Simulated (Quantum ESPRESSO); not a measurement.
**SiC (Moissanite 3C): modes at Γ and the response to a field**

Which modes does SiC (Moissanite 3C) have at the zone centre?

Calculated with Quantum ESPRESSO 7.5; DFT PBE, scalar-relativistic, plane waves, PseudoDojo norm-conserving pseudopotentials.

### 1. The starting structure

It takes space group F-43m (No. 216, cubic). The conventional cell has a = 4.358 Å, b = 4.358 Å, c = 4.358 Å, α = 90.00°, β = 90.00°, γ = 90.00°. Nearest to Si lie 4 C at 1.89 Å. Nearest to C lie 4 Si at 1.89 Å. Farther neighbours are not listed.

### 2. A first look

Before anything dear is run, a loose run with smearing shows whether this is a metal and how far the cell is from rest.

probe.in

```
 &control
    calculation='scf',
    prefix='x',
    outdir='./tmp',
    pseudo_dir='./pseudo',
    tprnfor=.true.,
    tstress=.true.,
    verbosity='high',
 /
 &system
    ibrav=2,
    celldm(1)=8.23542645,
    nat=2,
    ntyp=2,
    ecutwfc=90.0,
    occupations='smearing',
    smearing='gaussian',
    degauss=0.01,
 /
 &electrons
    conv_thr=1.0d-07,
    mixing_beta=0.7,
    electron_maxstep=100,
 /
ATOMIC_SPECIES
 Si     28.0850  Si.upf
 C      12.0110  C.upf
ATOMIC_POSITIONS crystal
 Si     0.000000000   0.000000000   0.000000000
 C      0.250000000   0.250000000   0.250000000
K_POINTS automatic
 8 8 8 0 0 0
```

On the command line:

```
> OMP_NUM_THREADS=1 mpirun -n 4 pw.x -nk 4 -in probe.in > probe.out
```

The log of the run:

```text
[banners, grids, parts of the stress and lines that vanish by symmetry left out]
Program PWSCF v.7.5
     bravais-lattice index     =            2
     lattice parameter (alat)  =       8.2354  a.u.
[...]
kinetic-energy cutoff     =      90.0000  Ry
     charge density cutoff     =     360.0000  Ry
     scf convergence threshold =      1.0E-07
[...]
Exchange-correlation= PBE
                           (   1   4   3   4   0   0   0)
[...]
24 Sym. Ops. (no inversion) found
[...]
(     0          1          0      )
                  (     0          0          1      )
[...]
(  0.0000000  1.0000000  0.0000000 )
                  (  0.0000000  0.0000000  1.0000000 )
[...]
(     1          0         -1      )
                  (     0          0         -1      )
[...]
(  0.0000000  1.0000000  0.0000000 )
[...]
(    -1          0          1      )
                  (    -1          0          0      )
[...]
(  0.0000000  0.0000000  1.0000000 )
                  (  0.0000000 -1.0000000  0.0000000 )
[...]
number of k points=    29  Gaussian smearing, width (Ry)=  0.0100
[...]
End of self-consistent calculation
[...]
the Fermi energy is    10.2971 ev
!    total energy              =     -20.54004111 Ry
[...]
convergence has been achieved in   8 iterations
[...]
atom    1 type  1   force =     0.00000000    0.00000000   -0.00000000
     atom    2 type  2   force =    -0.00000000   -0.00000000    0.00000000
[...]
Total force =     0.000000     Total SCF correction =     0.000000
[...]
total   stress  (Ry/bohr**3)                   (kbar)     P=       32.83
[...]
XML data file, charge density, pseudopotentials, collected wavefunctions

   JOB DONE.
```

Elapsed: 2.9 s, on 4 MPI ranks of Intel Xeon 6975P-C (Granite Rapids), shared host; 11 s of CPU time.

Read from the output:

```
volume per atom   : 10.35 Å³
pressure          : 3.283 GPa
gap on the k-mesh : 1.362 eV
```

A gap of 1.4 eV opens on this mesh, so the crystal is taken as an insulator; the start stands at 3.3 GPa.

### 3. Relaxation

The relaxation runs at a cutoff a fifth above that of the response, since stress converges more slowly with the basis than frequencies do. Forces and stress are brought to rest with tight thresholds.

relax.in

```
 &control
    calculation='vc-relax',
    prefix='x',
    outdir='./tmp',
    pseudo_dir='./pseudo',
    tprnfor=.true.,
    tstress=.true.,
    forc_conv_thr=2.0d-05,
    etot_conv_thr=1.0d-07,
    nstep=40,
 /
 &system
    ibrav=2,
    celldm(1)=8.23542645,
    nat=2,
    ntyp=2,
    ecutwfc=108,
    occupations='fixed',
    nbnd=6,
 /
 &electrons
    conv_thr=1.0d-11,
    mixing_beta=0.7,
    electron_maxstep=100,
 /
 &ions
 /
 &cell
    press_conv_thr=0.2,
 /
ATOMIC_SPECIES
 Si     28.0850  Si.upf
 C      12.0110  C.upf
ATOMIC_POSITIONS crystal
 Si     0.000000000   0.000000000   0.000000000
 C      0.250000000   0.250000000   0.250000000
K_POINTS automatic
 10 10 10 0 0 0
```

On the command line:

```
> OMP_NUM_THREADS=1 mpirun -n 4 pw.x -nk 4 -in relax.in > relax.out
```

The log of the run:

```text
[banners, grids, parts of the stress and lines that vanish by symmetry left out]
[banner, memory and clock lines left out]
Program PWSCF v.7.5

[...]
kinetic-energy cutoff     =     108.0000  Ry
     charge density cutoff     =     432.0000  Ry
     scf convergence threshold =      1.0E-11
[...]
energy convergence thresh.=      1.0E-07
     force convergence thresh. =      2.0E-05
     press convergence thresh. =      2.0E-01
     Exchange-correlation= PBE
                           (   1   4   3   4   0   0   0)
[...]
24 Sym. Ops. (no inversion) found
[...]
number of k points=    47
[...]
End of self-consistent calculation
[...]
highest occupied, lowest unoccupied level (ev):     9.4945   10.8572
!    total energy              =     -20.54012736 Ry
[...]
convergence has been achieved in  16 iterations
[...]
atom    1 type  1   force =    -0.00000000   -0.00000000    0.00000000
     atom    2 type  2   force =     0.00000000    0.00000000   -0.00000000
     Total force =     0.000000     Total SCF correction =     0.000000
[...]
total   stress  (Ry/bohr**3)                   (kbar)     P=       32.73
[...]
number of bfgs steps    =   0
[...]
CELL_PARAMETERS (alat=  8.23542645)
[...]
ATOMIC_POSITIONS (crystal)
Si               0.0000000000        0.0000000000       -0.0000000000
C                0.2500000000        0.2500000000        0.2500000000
[...]
New effective cutoffs (rho, wfc):  425.99  106.80
[...]
End of self-consistent calculation
[...]
highest occupied, lowest unoccupied level (ev):     9.2865   10.6639
!    total energy              =     -20.54035673 Ry
[...]
convergence has been achieved in  12 iterations
[...]
atom    1 type  1   force =    -0.00000000   -0.00000000    0.00000000
     atom    2 type  2   force =     0.00000000    0.00000000    0.00000000
     Total force =     0.000000     Total SCF correction =     0.000000
[...]
total   stress  (Ry/bohr**3)                   (kbar)     P=       -3.43
[...]
number of bfgs steps    =   1
[...]
CELL_PARAMETERS (alat=  8.23542645)
[...]
ATOMIC_POSITIONS (crystal)
Si               0.0000000000        0.0000000000       -0.0000000000
C                0.2500000000        0.2500000000        0.2500000000
[...]
New effective cutoffs (rho, wfc):  426.44  106.91
[...]
End of self-consistent calculation
[...]
highest occupied, lowest unoccupied level (ev):     9.3063   10.6823
!    total energy              =     -20.54035942 Ry
[...]
convergence has been achieved in  10 iterations
[...]
atom    1 type  1   force =    -0.00000000    0.00000000   -0.00000000
     atom    2 type  2   force =     0.00000000   -0.00000000    0.00000000
     Total force =     0.000000     Total SCF correction =     0.000000
[...]
total   stress  (Ry/bohr**3)                   (kbar)     P=       -0.07
[...]
number of bfgs steps    =   2
[...]
small trust_radius: resetting bfgs history
[...]
CELL_PARAMETERS (alat=  8.23542645)
[...]
ATOMIC_POSITIONS (crystal)
Si               0.0000000000        0.0000000000       -0.0000000000
C                0.2500000000        0.2500000000        0.2500000000
[...]
New effective cutoffs (rho, wfc):  426.46  106.91
[...]
End of self-consistent calculation
[...]
highest occupied, lowest unoccupied level (ev):     9.3068   10.6828
!    total energy              =     -20.54035942 Ry
[...]
convergence has been achieved in   5 iterations
[...]
atom    1 type  1   force =    -0.00000000   -0.00000000   -0.00000000
     atom    2 type  2   force =     0.00000000    0.00000000   -0.00000000
     Total force =     0.000000     Total SCF correction =     0.000000
[...]
total   stress  (Ry/bohr**3)                   (kbar)     P=        0.01
[...]
bfgs converged in   4 scf cycles and   3 bfgs steps
[...]
End of BFGS Geometry Optimization
     Final enthalpy           =     -20.5403594194 Ry
     File ./tmp/x.bfgs deleted, as requested
[...]
CELL_PARAMETERS (alat=  8.23542645)
[...]
ATOMIC_POSITIONS (crystal)
Si               0.0000000000        0.0000000000       -0.0000000000
C                0.2500000000        0.2500000000        0.2500000000
[...]
Final scf calculation at the relaxed structure.
[...]
kinetic-energy cutoff     =     108.0000  Ry
     charge density cutoff     =     432.0000  Ry
     scf convergence threshold =      1.0E-13
[...]
press convergence thresh. =      2.0E-01
     Exchange-correlation= PBE
                           (   1   4   3   4   0   0   0)
[...]
24 Sym. Ops. (no inversion) found
[...]
number of k points=    47
[...]
c_bands:  1 eigenvalues not converged
     c_bands:  1 eigenvalues not converged
     c_bands:  1 eigenvalues not converged
[...]
End of self-consistent calculation
[...]
highest occupied, lowest unoccupied level (ev):     9.3068   10.6828
!    total energy              =     -20.54036067 Ry
[...]
convergence has been achieved in  17 iterations
[...]
atom    1 type  1   force =    -0.00000000   -0.00000000    0.00000000
     atom    2 type  2   force =     0.00000000    0.00000000   -0.00000000
     Total force =     0.000000     Total SCF correction =     0.000000
[...]
total   stress  (Ry/bohr**3)                   (kbar)     P=       -0.00
[...]
XML data file, charge density, pseudopotentials, collected wavefunctions
```

The job ended after 18 s (4 MPI ranks; 71 s of CPU time).

Step by step:

```csv
step,energy less that of the first step (eV),largest force (eV/Å),pressure (GPa),volume (Å³)
1,0.0000,0.0000,3.27,20.69
2,-0.0031,0.0000,-0.34,21.04
3,-0.0032,0.0000,-0.01,21.01
4,-0.0032,0.0000,0.00,21.00
5,-0.0032,0.0000,0.00,21.00
```

```
conventional cell, symmetrised  before  after  change
                         a (Å)   4.358  4.380  +0.5 %
                         b (Å)   4.358  4.380  +0.5 %
                         c (Å)   4.358  4.380  +0.5 %
              volume (Å³/atom)   10.35  10.50  +1.5 %
```

The relaxed structure:

```
Si C
1.0
    -2.18993    0.00000    2.18993
     0.00000    2.18993    2.18993
    -2.18993    2.18993    0.00000
Si C
1 1
Cartesian
  0.0000 0.0000 0.0000
  -1.0950 1.0950 1.0950
```

The last row of the table of steps is pw.x's closing run on a basis chosen anew for the final cell, so its energy can jump.

This step gave:

- volume per atom: 10.50 Å³
- pressure: 0 GPa
- gap on the k-mesh: 1.376 eV

The volume changes by +1.5 % from the cell with which this run began.

### 4. Ground state

The response is built on this ground state, so it is converged far tighter than an energy would need. With a gap, occupations are fixed, which also allows the response to an electric field.

scf.in

```
 &control
    calculation='scf',
    prefix='x',
    outdir='./tmp',
    pseudo_dir='./pseudo',
    tprnfor=.true.,
    tstress=.true.,
 /
 &system
    ibrav=2,
    celldm(1)=8.27673518,
    nat=2,
    ntyp=2,
    ecutwfc=90.0,
    occupations='fixed',
    nbnd=6,
 /
 &electrons
    conv_thr=1.0d-12,
    mixing_beta=0.7,
    electron_maxstep=100,
 /
ATOMIC_SPECIES
 Si     28.0850  Si.upf
 C      12.0110  C.upf
ATOMIC_POSITIONS crystal
 Si     0.000000000   0.000000000   0.000000000
 C      0.250000000   0.250000000   0.250000000
K_POINTS automatic
 12 12 12 0 0 0
```

On the command line:

```
> OMP_NUM_THREADS=1 mpirun -n 4 pw.x -nk 4 -in scf.in > scf.out
```

The log of the run:

```text
[banners, grids, parts of the stress and lines that vanish by symmetry left out]
[banner, memory and clock lines left out]
Program PWSCF v.7.5

[...]
kinetic-energy cutoff     =      90.0000  Ry
     charge density cutoff     =     360.0000  Ry
     scf convergence threshold =      1.0E-12
[...]
Exchange-correlation= PBE
                           (   1   4   3   4   0   0   0)
[...]
24 Sym. Ops. (no inversion) found
[...]
number of k points=    72
[...]
c_bands:  1 eigenvalues not converged
[...]
End of self-consistent calculation
[...]
highest occupied, lowest unoccupied level (ev):     9.3066   10.6827
!    total energy              =     -20.54036039 Ry
[...]
convergence has been achieved in  22 iterations
[...]
atom    1 type  1   force =     0.00000000    0.00000000   -0.00000000
     atom    2 type  2   force =     0.00000000    0.00000000    0.00000000
     Total force =     0.000000     Total SCF correction =     0.000000
[...]
total   stress  (Ry/bohr**3)                   (kbar)     P=        0.02
[...]
XML data file, charge density, pseudopotentials, collected wavefunctions
```

The job ended after 5.1 s (4 MPI ranks; 20 s of CPU time).

Read from the output:

* pressure: 0.002 GPa

The cell stands at 0.002 GPa, close enough for phonons.

[end of part 1 of 5]

[Host names and launcher messages were left out of these logs when they were recorded.]

[Logs are printed without paths, hosts, clocks, repeated set-up lines and the standing remarks that a program may print on its own settings, such as how far it seeks lower states.]

[Hosts, paths, dates, database ids (printed as entryN), source tags and the programs' standing remarks are cut or masked in the printed files.]
